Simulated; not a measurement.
**What a trial cell of ScSi relaxes into**

Level of theory: DFT PBE, scalar-relativistic, plane waves, PAW. Cutoff 420 eV, Γ-centred k mesh, Gaussian smearing, no spin polarisation in the final step.

ScSi was placed on the CuAu (L1_0) structure type (P4/mmm, No. 123), with Sc in place of Cu, Si in place of Au, at a guessed volume.

```
Sc Si
1.0
     3.04900    0.00000    0.00000
     0.00000    3.04900    0.00000
     0.00000    0.00000    3.99636
Sc Si
1 1
Cartesian
  1.5245 1.5245 1.9982
  0.0000 0.0000 0.0000
```

Cell and atoms relax at zero pressure; the relaxation can't lower the symmetry of the start. After a coarse first stage the cell is made exact in the group found at 0.06 Å.

Formation energies are uncorrected and refer to the elements' standard structures at the same level.

Task: Describe the relaxed structure.

Result: It keeps P4/mmm (No. 123). The result has the CuAu (L1_0) structure. Conventional cell: a = 2.989 Å, c = 3.917 Å. Around Sc lie 8 Si at 2.88 Å and 4 Sc at 2.99 Å; around Si lie 8 Sc at 2.88 Å and 4 Si at 2.99 Å.

```xyz
2
Lattice="2.9893 0.0000 0.0000 0.0000 2.9893 0.0000 0.0000 0.0000 3.9174" Properties=species:S:1:pos:R:3 pbc="T T T"
Sc    1.4946    1.4946    1.9587
Si    0.0000    0.0000    0.0000
```

Task: What are its volume, energy, density and gap?

Result: The volume per atom is 17.50 Å³ and the density is 3.46 g/cm³. The energy over the elements is -0.53 eV/atom and the gap on the 18×18×14 mesh is 0 eV (a metal).

The final run used a 18×18×14 mesh on its 2-atom cell and 0.10 eV smearing. The k mesh leaves about 4 meV/atom of noise in metals. Symmetry constrained the relaxation, so the result can be a saddle point.

Cost: 3 runs of about 1.2 core-minutes in all, on AMD EPYC 7R43 (Zen 3) (shared hosts).